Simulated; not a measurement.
## A plane-wave run on RbBr

Input file of the program:

```yaml
crystal:
  lattice:
    - [4.271419, 0.0, 0.0]
    - [0.0, 4.271419, 0.0]
    - [0.0, 0.0, 4.271419]
  atoms:
    - { symbol: Rb, position: [0.0, 0.0, 0.0] }
    - { symbol: Br, position: [0.5, 0.5, 0.5] }
  symmetry: { tolerance: 0.0003 }
kpoints:
  mp_grid: { grid: [6, 6, 6], shift: [0, 0, 0] }
  band_path:
    path:
      - [0.0, 0.0, 0.0]
      - [0.0, 0.5, 0.0]
      - [0.5, 0.5, 0.0]
      - [0.0, 0.0, 0.0]
      - [0.5, 0.5, 0.5]
      - [0.0, 0.5, 0.0]
      - [0.5, 0.5, 0.5]
      - [0.5, 0.5, 0.0]
    npoints: 8
magnetization:
  spin_polarized: false
scf:
  occupations: { method: gaussian, width: 0.0872 }
  lower_state_search: "off"
  max_iter: 200
hamiltonian:
  pseudopotentials: { kind: paw }
  xc: r2scan
basis:
  ecutwfc: 500
  fft_grid_basis: typed
output:
  forces: true
  stress: true
  eigenvalues: true
  bader: true
  populations: true
  elf: true
  write_potential: true
  volumetric_format: npy
  dos:
    e_range: [-12, 8]
    de: 0.05
    projected: { site_lists: { Br: [Br], Rb: [Rb] } }
checkpoint:
  read: saved_state
```

The saved state is an earlier solution for the same cell, perhaps on another mesh. 

Parts of the output:

```
SCF iter   1: F=-6074.7521 eV  Δρ=5.22e-4  dr2=4.06e-5  dr2_τ=2.05e-4
SCF iter   2: F=-6074.7521 eV  Δρ=2.64e-4  dr2=5.45e-6  dr2_τ=2.31e-5
SCF iter   3: F=-6074.7521 eV  Δρ=7.95e-5  dr2=6.88e-7  dr2_τ=2.27e-6
SCF iter   4: F=-6074.7521 eV  Δρ=6.16e-6  dr2=1.63e-8  dr2_τ=7.82e-9
Free energy (F): -6074.7521 eV
Harris-Foulkes:  -6074.7521 eV  (|F-HF|=5.56e-9)
Internal energy: -6074.7521 eV  (E = F + TS)
E sigma→0 (E₀):  -6074.7521 eV
Fermi energy:    3.7959 eV
--- Per-component energies (eV) ---
  E_band       = -114.2267
  E_kinetic    = 326.9603
  E_local      = -757.4752  (includes V_loc(G=0)·N_el)
  E_nonlocal   = 241.6298
  E_hartree    = 187.5619
  E_xc         = -376.1975
  E_vxc        = -266.6969  (∫ρ·V_xc dr)
  E_paw        = -4904.8842  (= ΣΔE_a)
  E_vpaw       = -48.0536  (= ΣTr[D̂ρ^β])
  E_aug_tail   =  0.0000  (compensation charges beyond the density's cutoff)
  E_vtau       = 14.2863  (kinetic-family band-sum trace: ∫τ·v_τ [+ j·A + Jᵃ·Aᵃ] dr)
  E_ewald      = -792.0421
  E_core_change = -0.3051  (= ΣΔE_core)
  E_smearing   =  0.0000  (= −TS)
--- Stress (GPa, compression-positive) ---
       -1.3599       0.0000       0.0000
        0.0000      -1.3599       0.0000
        0.0000       0.0000      -1.3599
  P = ⅓ Tr σ = -1.3599 GPa (-13.599 kbar)
```

Origin: a known structure type with other elements, at an estimated volume, so it need not be a known compound.

Timing: the run behind this (2 atoms in its input) needed 12 s (wall time) on one thread (processor not recorded). The program was a development build.
